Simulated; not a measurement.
The elements of this relaxed trial crystal are hidden behind letters.

```
lattice vectors (Å)
   0.0000    4.8235    4.8235
   4.8235    0.0000    4.8235
   4.8235    4.8235    0.0000
fractional positions
X 0.2548 0.7452 0.7452
X 0.7452 0.2548 0.2548
X 0.2548 0.7452 0.2548
X 0.7452 0.2548 0.7452
X 0.2548 0.2548 0.7452
X 0.7452 0.7452 0.2548
X 0.2500 0.2500 0.2500
Z 0.0000 0.0000 0.0000
```

All numbers below come from DFT PBE, scalar-relativistic, plane waves, PAW. Plane waves to 420 eV, a 6×6×6 mesh through Γ for the 8-atom cell and 0.10 eV Gaussian smearing; no spin polarisation.

```
Space group                              : F-43m (No. 216)
Conventional cell                        : a = 9.647 Å
Volume per atom                          : 28.06 Å³
Density                                  : 6.06 g/cm³
Energy over the elements                 : −0.11 eV/atom
Gap on the 6×6×6 mesh of the 8-atom cell : 0 eV (a metal)
```

Energies are uncorrected and count from the elements' standard states at the same level.

Question: X is a p-block element of period 5 and Z is a p-block element of period 2. Which elements are they?

Answer: X = In, Z = O, so the formula is In7O. Density times volume gives a mean mass of 6.06 × 28.06/1.6605 = 102.4 u per atom, and this set has 102.5 u. Around In on a site of symmetry 2mm lie 1 O at 2.46 Å and 10 In at 3.35–3.48 Å; In on a site of symmetry -43m is surrounded by 12 In at 3.41 Å and 4 O at 4.18 Å; O is surrounded by 6 In at 2.46 Å and 4 In at 4.18 Å. Other sets within the hints have nearly the same mass, so mass alone doesn't settle it; this one was computed.

A structure relaxed within its symmetry needn't be a true minimum. Another cell of the same search, in P-3m1, lies 126 meV/atom lower, so this cell isn't the stable form at this level.

Wall time of the runs with 8 atoms in the input, where recorded: PBE single point (2 runs), 49 to 54 s each; PBE cell relaxation (3 runs), 46 s to 5.3 min each. They ran on one thread of Intel Xeon at 2.5 GHz (Skylake/Cascade Lake). Launch command: `dft run input.yaml --threads 1 --pin off --max-ram 2560MiB --backend cpu --events-out ev --progress --plain --runs-dir out`. Each time covers all that its run computed. The hosts were shared, and the program was a development build.
